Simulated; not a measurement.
## 6 guesses for ZnCdSe₄S₂ and where they end

Level of theory: DFT PBE, scalar-relativistic, plane waves, PAW. All cells share a 420 eV cutoff and Γ-centred k meshes spaced about 0.3 Å⁻¹ or finer (0.25 for metals, 2π included). No spin polarisation in the final relaxations.

Each guess was relaxed in cell and atoms at zero pressure, within the symmetry of its start. All energies are static (0 K, no zero-point motion). Coordination counts S or Se atoms around Cd and Zn (for each partner element, those within 1.25 times its shortest distance or 1.15 times the sum of covalent radii, where it is the nearest in units of that sum or under 1.3; a plus sign parts groups by distance over the sum of covalent radii).

```tsv
guess	made from	start group	V start (Å³/atom)	end group	V end (Å³/atom)	coordination at the end	gap on mesh (eV)	E over the lowest end (meV/atom)
1	a cell proposed by chemical analogy	P-4	23.7	P-4	29.4	Zn 4, Cd 4	0.57	38
2	a cell proposed by chemical analogy	P-4m2	23.8	P-4m2	30.4	Zn 4, Cd 4	0	39
3	random cell	Cmmm	29.6	Cmmm	24.9	Zn 2+2, Cd 4	0	204
4	a cell proposed by chemical analogy	P3m1	23.7	?	?	?	?	?
5	a cell proposed by chemical analogy	Pm	23.8	Pm	27.4	Zn 3, Cd 5	0	0
6	a cell proposed by chemical analogy	P-4m2	23.8	P-4m2	30.5	Zn 4, Cd 4	0.03	18
```

Guess 4 as it starts:

```xyz
8
Lattice="4.0000 0.0000 0.0000 -2.0000 3.4641 0.0000 0.0000 0.0000 13.7000" Properties=species:S:1:pos:R:3 pbc="T T T"
Zn    0.0000    2.3094    3.1510
Cd    0.0000    0.0000    0.0000
Se    2.0000    1.1547   12.4944
Se    0.0000    0.0000    9.2064
Se    0.0000    2.3094   10.7956
Se    2.0000    1.1547    7.6035
S     0.0000    2.3094    5.4937
S     0.0000    0.0000    2.4934
```

**Question.** Predict the end of this guess and its energy over the lowest end.

**Answer.** It ends in space group P3m1 (No. 156), with a = 4.131 Å, c = 12.729 Å, 23.5 Å³/atom and no gap. It lies 73 meV/atom over the lowest end, above guess 2 and below guess 3. Counting S or Se atoms around Cd and Zn, this end has Zn 4, Cd 4 and the lowest (guess 5) has Zn 3, Cd 5. The lowest (guess 5) holds Se–Se pairs (shortest 2.21 Å); in this end the shortest Se–Se distance is 2.73 Å, near bonding range too.

```
Zn Cd Se S
1.0
     4.13130    0.00000    0.00000
    -2.06565    3.57781    0.00000
     0.00000    0.00000   12.72912
Zn Cd Se S
1 1 4 2
Direct
  0.33333 0.66667 0.25671
  0.00000 0.00000 0.00352
  0.66667 0.33333 0.90938
  0.00000 0.00000 0.64450
  0.33333 0.66667 0.74948
  0.66667 0.33333 0.52753
  0.33333 0.66667 0.44271
  0.00000 0.00000 0.20617
```

Formation energies are uncorrected and refer to the elements' standard structures at the same level.

**Question.** Is the lowest end bound against the elements?

**Answer.** Yes: its formation energy is −0.14 eV/atom. It lies below the elements, which doesn't yet make it stable against other compounds or structures.

For metals, differences of a few meV/atom aren't resolved. No dispersion correction is applied, so the spacing and binding between layers, chains or molecules are poorly described (Pm, P-4m2 at 30.5 Å³/atom, P-4, P-4m2 at 30.4 Å³/atom, P3m1 and others), and this can change margins and order among such cells. Kohn–Sham gaps at this level usually fall short of measured ones. The zero gap of Pm may come from the functional, which often closes small gaps, or the cell may be a true semimetal. The reference forms of S and Se are held partly by dispersion forces, which this level lacks. Cells relaxed within their symmetry can be saddle points. A lower structure may well exist outside this small set. Some structure types and database cells were kept out of the candidates from the start, so a known form may be missing.

Run times: 12 of the runs behind this (PBE cell relaxation; inputs of 8 atoms) took 1.7 to 27 min of wall time each (median 5.7 min), on 1 to 4 threads of Arm Neoverse N1. Launch command of the longest: `dft run input.yaml --threads 1 --pin off --max-ram 2560MiB --backend cpu --events-out ev --progress --plain --runs-dir out`. The hosts were shared with other jobs. The program was a development build.
